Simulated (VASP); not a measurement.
# GW on BAs

Aim: the quasiparticle gap of BAs, and what it costs to get it. The cell is of the zinc-blende type, one of the forms listed for this formula. The start is a cell from a database of measured crystal structures.

Calculated with VASP 6.6.1; PBE; plane waves and PAW (B_GW, As_GW), in the first sound run; inputs show where later runs differ.

## 1. The structure

It takes space group F-43m (No. 216, cubic). Conventional cell: a = 4.777 Å, b = 4.777 Å, c = 4.777 Å, α = 90.00°, β = 90.00°, γ = 90.00°. Nearest to B lie 4 As at 2.07 Å. Nearest to As lie 4 B at 2.07 Å. Farther neighbours are not listed.

## 2. Ground state, k-mesh 4×4×4

The orbitals come from a self-consistent PBE run with a tight EDIFF and a narrow smearing. KPOINTS_OPT adds the bands along a path, which shows whether the mesh holds the band edges.

Input file INCAR:

```
SYSTEM = BAs
PREC = Accurate
ENCUT = 340
EDIFF = 1E-08
NELM = 100
ISMEAR = 0
SIGMA = 0.01
LREAL = .FALSE.
ALGO = Normal
GGA = PE
NBANDS = 10
LORBIT = 11
LWAVE = .TRUE.
LCHARG = .FALSE.
KPAR = 8
```

Input file POSCAR:

```
BAs
1.0
    0.0000000000      2.3885000000      2.3885000000
    2.3885000000      0.0000000000      2.3885000000
    2.3885000000      2.3885000000      0.0000000000
B As
1 1
Direct
    0.0000000000      0.0000000000      0.0000000000
    0.2500000000      0.2500000000      0.2500000000
```

Input file KPOINTS:

```
Automatic mesh
0
Gamma
4 4 4
0 0 0
```

Input file KPOINTS_OPT:

```
Line mode
12
Line-mode
Reciprocal
  0.00000000   0.00000000   0.00000000 GAMMA
  0.50000000   0.00000000   0.50000000 X

  0.50000000   0.00000000   0.50000000 X
  0.50000000   0.25000000   0.75000000 W

  0.50000000   0.25000000   0.75000000 W
  0.37500000   0.37500000   0.75000000 K

  0.37500000   0.37500000   0.75000000 K
  0.00000000   0.00000000   0.00000000 GAMMA

  0.00000000   0.00000000   0.00000000 GAMMA
  0.50000000   0.50000000   0.50000000 L

  0.50000000   0.50000000   0.50000000 L
  0.62500000   0.25000000   0.62500000 U

  0.62500000   0.25000000   0.62500000 U
  0.50000000   0.25000000   0.75000000 W

  0.50000000   0.25000000   0.75000000 W
  0.50000000   0.50000000   0.50000000 L

  0.50000000   0.50000000   0.50000000 L
  0.37500000   0.37500000   0.75000000 K

  0.62500000   0.25000000   0.62500000 U
  0.50000000   0.00000000   0.50000000 X
```

The projector-augmented-wave data sets are B_GW and As_GW (PBE family, release 64).

Started as:

```
> mpirun -np 8 vasp_std
```

The log of the run:

```text
[banner, memory and clock lines left out]
running    8 mpi-ranks, on    1 nodes
 distrk:  each k-point on    1 cores,    8 groups
 distr:  one band on    1 cores,    1 groups

 POSCAR found type information on POSCAR B As
 POSCAR found :  2 types and       2 ions
|                                                                             |
|           W    W    AA    RRRRR   N    N  II  N    N   GGGG   !!!           |
|           W    W   A  A   R    R  NN   N  II  NN   N  G    G  !!!           |
|           W    W  A    A  R    R  N N  N  II  N N  N  G       !!!           |
|           W WW W  AAAAAA  RRRRR   N  N N  II  N  N N  G  GGG   !            |
|           WW  WW  A    A  R   R   N   NN  II  N   NN  G    G                |
|           W    W  A    A  R    R  N    N  II  N    N   GGGG   !!!           |
|                                                                             |
|     For optimal performance we recommend to set                             |
|       NCORE = 2 up to number-of-cores-per-socket                            |
|     NCORE specifies how many cores store one orbital (NPAR=cpu/NCORE).      |
|     This setting can greatly improve the performance of VASP for DFT.       |
|     The default, NCORE=1 might be grossly inefficient on modern             |
|     multi-core architectures or massively parallel machines. Do your        |
|     Unfortunately you need to use the default for GW and RPA                |
|     calculations (for HF NCORE is supported but not extensively tested      |
|     yet).                                                                   |
|                                                                             |

 LDA part: xc-table for (Slater+PW92), standard interpolation
 POSCAR, INCAR and KPOINTS ok, starting setup
 FFT: planning ... GRIDC
 FFT: planning ... GRID_SOFT
 FFT: planning ... GRID
 WAVECAR not read
 entering main loop
       N       E                     dE             d eps       ncg     rms          rms(c)
DAV:   1     0.118093416752E+02    0.11809E+02   -0.31488E+03   160   0.562E+02
DAV:   2    -0.113920672409E+02   -0.23201E+02   -0.21390E+02   254   0.115E+02
DAV:   3    -0.119181062803E+02   -0.52604E+00   -0.52557E+00   196   0.150E+01
DAV:   4    -0.119212718738E+02   -0.31656E-02   -0.31654E-02   230   0.146E+00
DAV:   5    -0.119212811245E+02   -0.92507E-05   -0.92505E-05   190   0.550E-02    0.412E+00
DAV:   6    -0.112900356098E+02    0.63125E+00   -0.18749E+00   234   0.709E+00    0.175E+00
DAV:   7    -0.112282848365E+02    0.61751E-01   -0.18252E-01   210   0.237E+00    0.773E-01
DAV:   8    -0.112205996809E+02    0.76852E-02   -0.23284E-02   182   0.965E-01    0.827E-02
DAV:   9    -0.112210376481E+02   -0.43797E-03   -0.78054E-04   196   0.177E-01    0.454E-02
DAV:  10    -0.112212088527E+02   -0.17120E-03   -0.25186E-04   188   0.111E-01    0.948E-03
DAV:  11    -0.112212076859E+02    0.11668E-05   -0.97799E-06   188   0.179E-02    0.446E-03
DAV:  12    -0.112212085152E+02   -0.82930E-06   -0.26217E-06   190   0.109E-02    0.669E-04
DAV:  13    -0.112212085030E+02    0.12168E-07   -0.74807E-08   190   0.190E-03    0.328E-04
DAV:  14    -0.112212086483E+02   -0.14530E-06   -0.14364E-08   162   0.657E-04    0.763E-05
DAV:  15    -0.112212086293E+02    0.19018E-07   -0.14090E-09   116   0.255E-04    0.298E-05
DAV:  16    -0.112212086096E+02    0.19716E-07   -0.22521E-10   110   0.112E-04    0.638E-06
DAV:  17    -0.112212086120E+02   -0.24230E-08   -0.14865E-11   110   0.354E-05
   1 F= -.11221209E+02 E0= -.11221209E+02  d E =-.239161E-50
 Start KPOINTS_OPT (optional k-point list driver)
k-point batch [1-8\120]
       N       E                     dE             ncg
DAV:   1     0.259353676134E+03   -0.27811E+03      160
DAV:   2     0.785218575335E+02   -0.18083E+03      260
DAV:   3     0.729185534242E+02   -0.56033E+01      184
DAV:   4     0.728737789268E+02   -0.44774E-01      206
DAV:   5     0.728729521824E+02   -0.82674E-03      186
DAV:   6     0.728729301903E+02   -0.21992E-04      228
DAV:   7     0.728729295247E+02   -0.66554E-06      188
DAV:   8     0.728729294944E+02   -0.30331E-07      190
DAV:   9     0.728729294925E+02   -0.18751E-08      126
[...]
k-point batch [113-120\120]
       N       E                     dE             ncg
DAV:   1     0.958146244817E+02   -0.20385E+04      160
DAV:   2    -0.528574356342E+02   -0.14867E+03      268
DAV:   3    -0.548791270244E+02   -0.20217E+01      220
DAV:   4    -0.548838529911E+02   -0.47260E-02      236
DAV:   5    -0.548838844042E+02   -0.31413E-04      222
DAV:   6    -0.548838844728E+02   -0.68601E-07      220
DAV:   7    -0.548838844737E+02   -0.96402E-09      232
 writing wavefunctions
```

The job ended after 2 s (8 MPI ranks of Intel Xeon 6975P-C (Granite Rapids), shared host; peak memory 0.91 GiB; 9.5 s of CPU time).

Lines that name or quote the potential files are left out of all logs, and their timing lines are given in words.

OUTCAR, selected parts (step 2):

```text
ion  position               nearest neighbor table
   1  0.000  0.000  0.000-   2 2.07   2 2.07   2 2.07   2 2.07
   2  0.250  0.250  0.250-   1 2.07   1 2.07   1 2.07   1 2.07

  LATTYP: Found a face centered cubic cell.
 ALAT       =     4.7770000000

 Subroutine GETGRP returns: Found 24 space group operations
 (whereof 24 operations were pure point group operations)

The static configuration has the point symmetry T_d .

 Found      8 irreducible k-points:

   k-points           NKPTS =      8   k-points in BZ     NKDIM =      8   number of bands    NBANDS=     10

   dimension x,y,z NGX =    20 NGY =   20 NGZ =   20
   dimension x,y,z NGXF=    40 NGYF=   40 NGZF=   40

   ENCUT  =  340.0 eV  24.99 Ry    5.00 a.u.   5.08  5.08  5.08*2*pi/ulx,y,z

   NELECT =       8.0000    total number of electrons

 k-points in reciprocal lattice and weights: Automatic mesh
   0.00000000  0.00000000  0.00000000       0.016
   0.25000000  0.00000000  0.00000000       0.125
   0.50000000  0.00000000  0.00000000       0.062
   0.25000000  0.25000000  0.00000000       0.094
   0.50000000  0.25000000  0.00000000       0.375
  -0.25000000  0.25000000  0.00000000       0.188
   0.50000000  0.50000000  0.00000000       0.047
  -0.25000000  0.50000000  0.25000000       0.094

 average (electrostatic) potential at core
       1 -26.6777       2 -48.6973

 E-fermi :   6.3123

 k-point     1 :       0.0000    0.0000    0.0000
  band No.  band energies     occupation
      1      -9.2128      2.00000
      2       6.2082      2.00000
      3       6.2082      2.00000
      4       6.2082      2.00000
      5       9.4600      0.00000
      6       9.4600      0.00000
      7       9.4600      0.00000
      8      10.8657      0.00000
      9      15.7677      0.00000
    ...

 k-point     2 :       0.2500    0.0000    0.0000
  band No.  band energies     occupation
      1      -8.2101      2.00000
      2       1.2568      2.00000
      3       5.0546      2.00000
      4       5.0546      2.00000
      5       9.2513      0.00000
      6      10.8380      0.00000
      7      10.8380      0.00000
      8      14.0956      0.00000
      9      17.4094      0.00000
    ...

 k-point     3 :       0.5000    0.0000    0.0000
  band No.  band energies     occupation
      1      -6.3374      2.00000
      2      -2.5969      2.00000
      3       4.3806      2.00000
      4       4.3806      2.00000
      5       8.8770      0.00000
      6      10.9633      0.00000
      7      10.9633      0.00000
      8      15.0601      0.00000
      9      18.9166      0.00000
    ...

  Total        0.5942043      0.5942043      0.5942043      0.0000000      0.0000000      0.0000000
  in kB       34.9333821     34.9333821     34.9333821      0.0000000      0.0000000      0.0000000
  external PRESSURE =      34.9333821 kB  Pullay stress =       0.0000000 kB

  energy-cutoff  :      340.00
  volume of cell :       27.25
      direct lattice vectors                 reciprocal lattice vectors
     0.000000000  2.388500000  2.388500000    -0.209336404  0.209336404  0.209336404
     2.388500000  0.000000000  2.388500000     0.209336404 -0.209336404  0.209336404
     2.388500000  2.388500000  0.000000000     0.209336404  0.209336404 -0.209336404

 POSITION                                       TOTAL-FORCE (eV/Angst)
 -----------------------------------------------------------------------------------
      0.00000      0.00000      0.00000         0.000000     -0.000000      0.000000
      1.19425      1.19425      1.19425        -0.000000      0.000000     -0.000000
 -----------------------------------------------------------------------------------
    total drift:                                0.000001      0.000001      0.000000

  FREE ENERGIE OF THE ION-ELECTRON SYSTEM (eV)
  ---------------------------------------------------
  free  energy   TOTEN  =       -11.2212086120 eV

  energy  without entropy=      -11.2212086120  energy(sigma->0) =      -11.22120861

 total charge
# of ion       s       p       d       tot
------------------------------------------
    1        0.621   1.142   0.000   1.763
    2        1.141   1.644   0.086   2.871
--------------------------------------------------
tot          1.762   2.786   0.086   4.635

[... 3 further parts left out ...]
```

Numbers from this step:

- free energy (TOTEN): -11.22 eV
- Fermi energy: 6.312 eV
- pressure: 3.493 GPa
- least gap on mesh and path: 1.156 eV
- least direct gap on mesh and path: 3.252 eV

The highest empty bands on the path are converged less tightly, to about 0.1 eV. Electronic bands along the path, in eV, zero at the valence-band top; v1 is the highest filled band, c1 the lowest empty one:

```csv
point,v3,v2,v1,c1,c2,c3,c4
Γ,0.00,0.00,0.00,3.25,3.25,3.25,4.66
0.55 of the way,-4.61,-2.95,-2.95,1.50,4.10,7.86,7.86
X,-8.54,-4.09,-4.09,1.40,1.42,11.35,11.35
0.45 of the way,-8.37,-4.73,-4.63,2.64,2.74,9.92,10.24
W,-8.07,-5.51,-5.21,5.23,5.92,6.78,7.01
0.55 of the way,-8.12,-5.85,-4.20,3.13,5.60,8.13,8.68
K,-8.16,-5.97,-3.50,2.02,5.52,9.19,9.74
0.55 of the way,-4.67,-3.40,-0.94,3.97,4.60,5.47,6.96
Γ,0.00,0.00,0.00,3.25,3.25,3.25,4.66
0.55 of the way,-5.47,-1.27,-1.27,2.98,4.71,4.71,8.16
L,-8.81,-1.83,-1.83,2.67,4.76,4.76,8.85
0.55 of the way,-8.35,-4.53,-2.68,2.91,6.17,6.71,8.68
U,-8.16,-5.97,-3.50,2.02,5.52,9.19,9.74
0.45 of the way,-8.12,-5.85,-4.20,3.13,5.60,8.13,8.68
W,-8.07,-5.51,-5.21,5.23,5.92,6.78,7.01
0.45 of the way,-8.23,-4.85,-3.29,4.04,4.85,7.63,9.06
L,-8.81,-1.83,-1.83,2.67,4.76,4.76,8.85
0.45 of the way,-8.48,-3.95,-2.48,3.11,5.58,6.18,9.00
K,-8.16,-5.97,-3.50,2.02,5.52,9.19,9.74
jump to U,-8.16,-5.97,-3.50,2.02,5.52,9.19,9.74
0.55 of the way,-8.45,-4.81,-3.97,1.54,2.56,10.78,10.87
X,-8.54,-4.09,-4.09,1.40,1.42,11.35,11.35
```

Of the projections kept (B, As), the largest for each band there; the rest of the weight can lie on other orbitals:

```csv
point,v3,v2,v1,c1,c2,c3,c4
Γ,As 0.52,As 0.52,As 0.52,As 0.68,As 0.68,As 0.68,B 0.55
X,B 0.59,As 0.58,As 0.58,B 0.50,As 0.63,B 0.54,B 0.54
W,B 0.63,As 0.66,As 0.55,B 0.71,B 0.65,As 1.00,As 0.64
K,B 0.60,As 0.61,As 0.57,As 0.56,B 0.56,As 0.51,As 0.53
Γ,As 0.52,As 0.52,As 0.52,As 0.68,As 0.68,As 0.68,B 0.55
L,As 0.51,As 0.56,As 0.56,B 0.50,As 0.65,As 0.65,B 0.75
```

The electronic bands as a text plot (rows in eV, shown from -8.0 to 4.7 only):

```
    4.4 | +                   ++  +  +           +  ++++      +
    3.9 |    +      +       +++++   +                ++
    3.3 |+    +     +  +   +    ++++++     ++          +  +
    2.8 | +    +          +           +++++  +  +       ++ +   +
    2.3 |  ++   +  +    +                     ++            ++
    1.8 |    +    +      +                                    +++
    1.2 |     ++++                                              +
    0.7 |
    0.2 |                        **
   -0.4 |*                     *** **
   -0.9 | *                   * *    *
   -1.4 |  *                 *  *  *  **
   -1.9 |  **               *  *        ****           ***
   -2.5 |   *              *   *    *       *         ** ***
   -3.0 |    *            *                * **      *      *
   -3.5 |     **        **    *      *         *    * *   *  **
   -4.0 |       ***          *              *   *    *         **
   -4.6 |    *     *   *      *                    *       *   *
   -5.1 |           ***     *                *   ** *
   -5.6 |     *      ***   * *        *       * ****        * *
   -6.2 |               *** *                  *             *
   -6.7 |      *                       *
   -7.2 |                  *
   -7.7 |       *         *
         Γ       X    W  K        Γ      L     U  W     L   K|U X
```

The cell has a gap of 1.16 eV on mesh and path and a pressure of +3.5 GPa, which holds the misfit of the given cell and coordinates with this functional, and any error of cutoff, mesh and data sets. Spin-orbit coupling is left out, which can shift or reorder these edges.

## 3. Empty bands, k-mesh 4×4×4

ALGO = Exact makes the empty bands from the converged ground state in one step. LOPTICS writes the k-derivatives of the orbitals (WAVEDER), which give the long-wavelength limit of the screening.

Input file INCAR:

```
SYSTEM = BAs
PREC = Accurate
ENCUT = 340
ISMEAR = 0
SIGMA = 0.01
LREAL = .FALSE.
GGA = PE
NBANDS = 64
ALGO = Exact
NELM = 1
LWAVE = .TRUE.
LCHARG = .FALSE.
LOPTICS = .TRUE.
NEDOS = 1000
CSHIFT = 0.1
```

POSCAR is that of step 2.

KPOINTS is that of step 2.

Started as:

```
> mpirun -np 8 vasp_std
```

The log of the run:

```text
[banner, memory and clock lines left out]
running    8 mpi-ranks, on    1 nodes
 distrk:  each k-point on    8 cores,    1 groups
 distr:  one band on    1 cores,    8 groups

 POSCAR found type information on POSCAR B As
 POSCAR found :  2 types and       2 ions
 [... a notice as in an earlier step ...]

 LDA part: xc-table for (Slater+PW92), standard interpolation
 found WAVECAR, reading the header
  number of bands has changed, file:    10 present:    64
  trying to continue reading WAVECAR, but it might fail
 POSCAR, INCAR and KPOINTS ok, starting setup
 FFT: planning ... GRIDC
 FFT: planning ... GRID_SOFT
 FFT: planning ... GRID
 reading WAVECAR
 random initialization beyond band           10
 the WAVECAR file was read successfully
 initial charge from wavefunction
 entering main loop
       N       E                     dE             d eps       ncg     rms          rms(c)
DIA:   1    -0.112212086126E+02   -0.11221E+02    0.00000E+00     0   0.000E+00
   1 F= -.11221209E+02 E0= -.11221209E+02  d E =-.172111E-23
 writing wavefunctions
 optical routines
 imaginary and real dielectric function
 recalculating local potential from charge density
 direction            1
 direction            2
 direction            3
```

Wall time 1.2 s (8 MPI ranks); peak memory 0.83 GiB.

OUTCAR, selected parts (step 3):

```text
The static configuration has the point symmetry T_d .

 Found      8 irreducible k-points:

   k-points           NKPTS =      8   k-points in BZ     NKDIM =      8   number of bands    NBANDS=     64

   NELECT =       8.0000    total number of electrons

 E-fermi :   6.2764

  Total        0.5942073      0.5942073      0.5942073     -0.0000000      0.0000000     -0.0000000
  in kB       34.9335594     34.9335594     34.9335594     -0.0000000      0.0000000     -0.0000000
  external PRESSURE =      34.9335594 kB  Pullay stress =       0.0000000 kB

  FREE ENERGIE OF THE ION-ELECTRON SYSTEM (eV)
  ---------------------------------------------------
  free  energy   TOTEN  =       -11.2212086126 eV

  energy  without entropy=      -11.2212086126  energy(sigma->0) =      -11.22120861

 plasma frequency squared (from intraband transitions) (eV^2)
  --------------------------------------------------------------------------------------
       0.000      -0.000      -0.000
      -0.000       0.000       0.000
      -0.000       0.000       0.000

[... 15 parts as in an earlier step ...]
```

The gap is read on the k-mesh alone, so it is an upper bound where the band edges lie off the mesh.

A gap read on the k-mesh alone can miss the band edges.

Numbers from this step:

| Property | Result |
| --- | --- |
| gap on the k-mesh | 1.404 eV |
| least direct gap on the k-mesh | 3.252 eV |

WAVECAR now holds 64 bands for 8 electrons. Its independent-particle dielectric tensor has xx, yy, zz = 15.5, 15.5, 15.5 on this mesh, which isn't tested for convergence in mesh or bands and lacks local fields.

(Part 1 of 3 ends here.)

[Lines on the potential files, build, host, timing and source positions are cut from VASP's logs without a mark.]

[Logs are printed without paths, hosts, clocks, repeated set-up lines and the standing remarks that a program may print on its own settings, such as how far it seeks lower states.]

[Hosts, paths, dates, database ids (printed as entryN), source tags and the programs' standing remarks are cut or masked in the printed files.]

[Pressures printed for these runs are not shown converged in the cutoff: they can be off by several GPa and have the wrong sign.]

[In band tables of VASP the shares of atoms and orbitals are scaled to a sum of 1 inside the atoms' spheres.]
